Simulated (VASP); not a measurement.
A run of VASP 6.6.1 is set up as follows.

File INCAR:

```
SYSTEM = LiF
ALGO = Normal ; DIPOL = 0.5 0.5 0.500
EDIFF = 1E-6 ; ENCUT = 520
GGA = PE ; IDIPOL = 3
ISIF = 2 ; ISMEAR = 0
KPAR = 2 ; LASPH = .True.
LCHARG = .True. ; LDIPOL = .True.
LREAL = .False. ; LVACPOTAV = .True.
LVHAR = .True. ; LWAVE = .False.
NELM = 60 ; PREC = Accurate
SIGMA = 0.03
```

Contents of KPOINTS:

```
k-points
0
Gamma
  9 9 1
  0 0 0
```

The input POSCAR:

```
LiF                                     
1.0
    2.8666675000      0.0000000000      0.0000000000
    0.0000000000      2.8666675000      0.0000000000
    0.0000000000      0.0000000000     20.0811200000
  Li              F             
     4     4
Direct
     0.0000000000000000    1.0000000000000000    0.3502878042718036
     0.5000000000000000    0.5000000000000000    0.4487627162601575
     0.0000000000000000    0.0000000000000000    0.5512372837398425
     0.5000000000000000    0.5000000000000000    0.6497121957281965
     0.5000000000000000    0.5000000000000000    0.3469143389660686
     0.0000000000000000    1.0000000000000000    0.4494724892810539
     0.5000000000000000    0.5000000000000000    0.5505275107189460
     0.0000000000000000    0.0000000000000000    0.6530856610339315
```

Potentials or basis: VASP PAW PBE potentials, release 64 (Li_sv, F).

The run is started by

```sh
$ cat potpaw_PBE.64/Li_sv/POTCAR potpaw_PBE.64/F/POTCAR > POTCAR
$ mpirun -np 2 vasp_std > vasp.out
```

Q: What does it give for the ionisation potential of the upper face?

A: 7.67 eV.

Q: Estimate the largest force.

A: 0.004 eV/Å.

Q: What does it give for the band gap on the k mesh?

A: 6.84 eV, indirect (least direct gap 6.94 eV).

Forces on the atoms (eV/Å):
```
Li   0.000  0.000 -0.004
Li   0.000  0.000 -0.001
Li   0.000  0.000  0.001
Li   0.000  0.000  0.004
F    0.000  0.000 -0.002
F    0.000  0.000 -0.003
F    0.000  0.000  0.003
F    0.000  0.000  0.002
```

 PBE gaps usually lie below the measured ones, often by a third to a half.

The VASP run behind this took 51 s of wall time on 2 MPI ranks of Intel Xeon Platinum 8488C (Sapphire Rapids). The host was shared with other jobs.
